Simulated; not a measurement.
Method: DFT PBE, scalar-relativistic, plane waves, PAW. All cells share a 420 eV cutoff and Γ-centred k meshes spaced at most about 0.3 Å⁻¹ (about 0.25 or finer for metals, 2π included). No spin polarisation.

These are static total energies at zero pressure.

Task: Which of these relaxed structures of InGaPdSe2 is the lowest in energy?
A. Space group P4/mmm (No. 123), tetragonal, a = 5.456 Å, c = 4.894 Å. In is surrounded by 4 Se at 2.73 Å; Ga is surrounded by 2 Pd at 2.45 Å; Pd has 2 Ga at 2.45 Å and 4 Se at 2.73 Å; Se is surrounded by 2 In at 2.73 Å and 2 Pd at 2.73 Å.
B. Space group I-4m2 (No. 119), tetragonal, a = 3.989 Å, c = 14.398 Å. Around In lie 4 Se at 2.79 Å and 4 Pd at 2.82 Å; Ga has 8 Se at 3.27 Å; Pd is surrounded by 4 Se at 2.79 Å and 4 In at 2.82 Å; Se has 2 In at 2.79 Å, 2 Pd at 2.79 Å, 4 Ga at 3.27 Å and 1 Se at 3.31 Å.
C. Space group Immm (No. 71), orthorhombic, a = 4.958 Å, b = 5.665 Å, c = 8.080 Å. Around In lie 2 Pd at 2.83 Å and 4 Se at 2.94 Å; Ga has 2 Pd at 2.48 Å; around Pd lie 2 Se at 2.45 Å, 2 Ga at 2.48 Å and 2 In at 2.83 Å; Se has 1 Pd at 2.45 Å and 2 In at 2.94 Å.

Result: C. The next of these, B, lies 56 meV/atom higher. Counting Se atoms around Ga, In and Pd (those within 1.25 times the shortest such distance or 1.15 times the sum of covalent radii; the shortest distance is added where it is long for a bond): C has In 4, Ga 8 from 3.2 Å, Pd 2; B has In 4, Ga 8 from 3.3 Å, Pd 4; A has In 4, Ga 8 from 3.7 Å, Pd 4. All come from invented guesses.

Cells relaxed within their symmetry can be saddle points. Some candidate types were left out of the draw beforehand, so a known form may be missing.
